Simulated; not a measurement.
MgI2 built on the CdI2 prototype, relaxed with r2SCAN+rVV10, was run in a PAW code under altered settings. All numbers are computed, without spin polarisation but where a row says otherwise.

```xyz
3
Lattice="4.1572 0.0000 0.0000 -2.0786 3.6003 0.0000 0.0000 0.0000 6.8733" Properties=species:S:1:pos:R:3 pbc="T T T"
Mg    0.0000    0.0000    0.0000
I     0.0000    2.4002    1.6676
I     2.0786    1.2001    5.2057
```

The base run's other keys:
```yaml
kpoints:
  mp_grid: { grid: [6, 6, 4] }
hamiltonian:
  xc: r2scan
scf:
  occupations: { method: fixed }
  n_extra_bands: 4
```

It takes 6 iterations with 2599 plane waves at 500 eV and 24 k points, and leaves a mean stress of +0.63 GPa. The gap over this mesh is 4.134 eV. It ran on 4 threads of Arm Neoverse N1, on a shared host.

Outcomes, with energy and stress as changes against the base:
```csv
setting,outcome,ΔF (meV/atom),Δ mean stress (GPa),gap on the mesh (eV),iterations,wall time
scf.mixing.preconditioner: resta,converged,0.0,0.00,4.134,6,4.5 s
basis.ecutwfc: 200,"converged, warned",+6955,-1.12,4.165,7,1.5 s
crystal.symmetry.detect: false,converged,0.0,0.00,4.134,6,20 s
"kpoints.mp_grid.shift: [0.5, 0.5, 0.5]","converged, warned",-0.3,-0.01,4.279,6,6.9 s
basis.ecutwfc: 600,converged,-0.9,0.00,4.134,6,4.9 s
scf.occupations: gaussian 0.2,converged,0.0,0.00,4.134,6,4.5 s
scf.mixing.ndim: 2,converged,0.0,0.00,4.134,6,4.6 s
scf.mixing.preconditioner: none,converged,0.0,0.00,4.134,6,4.7 s
hamiltonian.dispersion: d3bj,"converged, warned",-144,-0.67,4.134,6,4.6 s
scf.occupations: methfessel_paxton 0.001,converged,0.0,0.00,4.134,6,4.7 s
basis.ecutwfc: 900,converged,-1.8,0.00,4.134,6,8.7 s
accuracy: high,converged,0.0,0.00,4.134,9,7 s
accuracy: low,converged,0.0,0.00,4.134,6,4.3 s
scf.occupations: gaussian 1.5,converged,-4.6,+0.07,4.142,6,4.7 s
```
A dash marks a value that wasn't obtained or can't be compared. Stress is positive in compression. Its mean hides that meshes of lower symmetry stress the axes unequally. The base took 4.6 s.

- basis.ecutwfc: 200. 663 plane waves in place of 2599. The free energy moves by +6955 meV an atom, the mean stress by -1.12 GPa and the gap on the mesh by +0.031 eV (to 4.165). The basis is too small: these are errors of the cutoff. Warned: cutoff below recommended.
- kpoints.mp_grid.shift: [0.5, 0.5, 0.5]. The free energy moves by -0.3 meV an atom, the mean stress by -0.01 GPa and the gap on the mesh by +0.145 eV (to 4.279). The mesh breaks the crystal's symmetry, so the stress, and any force that symmetry no longer fixes, lose it too. The gap changes mostly because other points are sampled; a mesh that misses a band edge overestimates it. Warned: symmetry narrowed by mesh.
- hamiltonian.dispersion: d3bj. The free energy moves by -144 meV an atom, the mean stress by -0.67 GPa and the gap on the mesh by 0.000 eV (to 4.134). A pairwise correction adds to energy, forces and stress after the SCF and leaves the bands alone. Warned: dispersion damping borrowed.
- scf.occupations: gaussian 1.5. The free energy moves by -4.6 meV an atom, the mean stress by +0.07 GPa and the gap on the mesh by +0.008 eV (to 4.142). The term −TS is -37 meV an atom. A width of 1.5 eV moves electrons across a gap of 4.13 eV: this is no longer the ground state.

Within 1 meV an atom, 0.1 GPa and 0.005 eV of the base stay: scf.mixing.preconditioner: resta; crystal.symmetry.detect: false; basis.ecutwfc: 600; scf.occupations: gaussian 0.2; scf.mixing.ndim: 2; scf.mixing.preconditioner: none; scf.occupations: methfessel_paxton 0.001; accuracy: high; accuracy: low.

Spin-orbit coupling is left out, which matters wherever the heavy atoms make up the band edges.
